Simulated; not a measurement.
A single-point run of the program (plane waves, PAW) on Li2O built on the antifluorite prototype, with the lines that name the functional removed. The cell was relaxed with r2SCAN and then strained (epitaxial +4.86 % in the xy plane, free normal strain -0.74 %), with the atoms relaxed again with r2SCAN; k points keep the names of the unstrained zone.

```xyz
3
Lattice="0.0000 2.3975 2.2695 2.3975 0.0000 2.2695 2.3975 2.3975 0.0000" Properties=species:S:1:pos:R:3 pbc="T T T"
O     0.0000    0.0000    0.0000
Li    1.1987    1.1987    1.1347
Li    3.5962    3.5962    3.4042
```

```
Pseudopotential: O, paw, valence charge 6, recommended cutoff 420 eV
Pseudopotential: Li, paw, valence charge 3, recommended cutoff 420 eV
Crystal: 3 atoms, lattice volume = 26.090 Å³
Basis set: ecut = 420 eV, 519 PW (Γ)
Bands: 10, of which v1, the nominal top of the filled ones, is band 6 counted from 1 (5 counted from 0)
Symmetry: 16 space group operations
Space group: I4/mmm (ITA 139)
k-points: 30 of 216
[warm-up without exact exchange]
SCF 1 stopped early in 2 iterations: F = -979.818340 eV  dr2 = 5.92e-5
[exact exchange on]
preconditioner: auto → none  [insulator: Δε(μ)=6.312 eV  ℏωp=20.6 eV]
SCF 2 stopped early in 7 iterations: F = -979.747387 eV  dr2 = 4.09e-7
hybrid outer 1: dexx = +3.526e-3 eV, tail = 5.97e-6 eV
SCF 3 converged in 2 iterations: F = -979.747436 eV  dr2 = 1.00e-8
hybrid outer 2: dexx = +3.567e-8 eV, tail = 2.56e-8 eV, Δε = 1.82e-3 eV
NSCF: frozen V_eff on 6 k-points
hybrid SCF converged: 2 outer / 9 inner (+2 warm-up)
Free energy (F): -979.747436 eV
Fermi energy:    1.467307 eV
--- Stress (GPa, compression-positive) ---
      -10.010692       0.000000       0.000000
        0.000000     -10.010692       0.000000
        0.000000       0.000000      -0.344041
  P = ⅓ Tr σ = -6.7885 GPa (-67.885 kbar)
--- Band table (eV; the first three rows and the last of 30) ---
  k-point 0: bands = [-44.2848, -44.0047, -15.4573, 1.3192, 1.3192, 1.4673, 7.8344, 14.5200, 15.0321, 15.0321]
  k-point 1: bands = [-44.2632, -44.0207, -15.4012, 0.5296, 1.1761, 1.3197, 8.5819, 14.6131, 15.2405, 15.3010]
  k-point 2: bands = [-44.2064, -44.0665, -15.2816, -0.8384, 0.9105, 1.1368, 10.2376, 13.9330, 14.9224, 15.5778]
  k-point 29: bands = [-44.1444, -44.1119, -15.1081, -0.2243, -0.1881, -0.1881, 7.7292, 16.3258, 16.3258, 18.0839]
```

Levels at the listed points, from bands.tsv (eV from the Fermi energy, bands near the gap, counted from 0):
```tsv
# k_distance	band_1	band_2	band_3	band_4	band_5	band_6	band_7	band_8	band_9
# fermi_ev = 1.467307
# [0, 0, 0] at k_distance = 0.000000
# [0.5, 0, 0.5] at k_distance = 1.310370
# [0.625, 0.25, 0.625] at k_distance = 1.786899
# [0.375, 0.375, 0.75] at k_distance = 2.597052
# [0.5, 0.5, 0.5] at k_distance = 3.429931
# [0.5, 0.25, 0.75] at k_distance = 4.382990
# levels_relative_to = fermi_ev
0.000	-45.472	-16.925	-0.148	-0.148	0.000	6.367	13.053	13.565	13.565
1.310	-45.536	-16.658	-1.860	-1.372	-1.359	6.391	14.519	15.690	15.748
1.787	-45.566	-16.643	-2.057	-1.742	-1.080	7.988	12.882	15.007	15.347
2.597	-45.590	-16.596	-2.137	-1.578	-1.355	7.734	12.804	14.550	16.331
3.430	-45.601	-16.685	-2.900	-0.680	-0.414	10.609	10.935	13.096	13.916
4.383	-45.574	-16.608	-1.853	-1.757	-1.527	8.417	11.515	15.238	16.140
```
In order the rows are Γ, X, U, K, L, W.

Question: Which level of theory was used?
A. Hartree-Fock
B. DDH-PBE0
C. LC-ωPBE
D. HSE06

Answer: D. HSE06. The exchange loop shows exact exchange. HSE06 gives an indirect gap of 6.26 eV, from Γ to k = (-1/2, -1/2, 0); the least direct gap is 6.37 eV at Γ. The stress of a hybrid is loosely converged here. Within one family of functionals the choice rests on the size of the gap and stress, not on a line of the log.

Calculated for a static, non-magnetic cell.

The meshes of the hybrids are coarse, so their gaps aren't converged to the digits shown.

The HSE06 single point behind this (3 atoms in its input) took 12 s on 4 threads (processor not recorded). The program was a development build.
